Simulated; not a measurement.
Method: DFT PBE, scalar-relativistic, plane waves, PAW. Settings: cutoff 420 eV, Γ-centred meshes spaced at most about 0.3 Å⁻¹, and about 0.25 Å⁻¹ or finer for metals (2π included), Gaussian smearing. No spin polarisation.

All energies are static (0 K, no zero-point motion).

Two forms of Lu2Si3P were relaxed alike.

A.

Space group P-6m2 (No. 187). a = 4.117 Å, b = 4.117 Å, c = 7.447 Å, α = 90.00°, β = 90.00°, γ = 120.00°
| atom | site | symmetry | x | y | z |
| --- | --- | --- | --- | --- | --- |
| Lu | 2h | 3m. | 0.3333 | 0.6667 | 0.2443 |
| Si | 1f | -6m2 | 0.6667 | 0.3333 | 0.5000 |
| Si | 1a | -6m2 | 0.0000 | 0.0000 | 0.0000 |
| Si | 1b | -6m2 | 0.0000 | 0.0000 | 0.5000 |
| P | 1e | -6m2 | 0.6667 | 0.3333 | 0.0000 |

B.

Space group P-3m1 (No. 164). a = 3.462 Å, b = 3.462 Å, c = 11.310 Å, α = 90.00°, β = 90.00°, γ = 120.00°
```
atom  site  symmetry       x       y       z
  Lu    2d       3m.  0.3333  0.6667  0.6744
  Si    1b      -3m.  0.0000  0.0000  0.5000
  Si    2d       3m.  0.3333  0.6667  0.1299
   P    1a      -3m.  0.0000  0.0000  0.0000
```

Task: Which is lower in energy, and by how much?

Result: A is lower, by 0.30 eV/atom. A has space group P-6m2 (No. 187), 18.2 Å³/atom and no gap on its mesh; B has space group P-3m1 (No. 164), 19.6 Å³/atom and no gap. Counting Lu or Si atoms around P (for each partner element, those within 1.25 times its shortest distance or 1.15 times the sum of covalent radii, where it is the nearest in units of that sum or under 1.3), A has P 9 and B has P 6. A holds Si–Si nets (shortest 2.38 Å); in B the shortest Si–Si distance is 3.46 Å. The denser one is the lower, and pressure would at first widen the difference. Both come from invented guesses.

Cells relaxed within their symmetry can be saddle points.
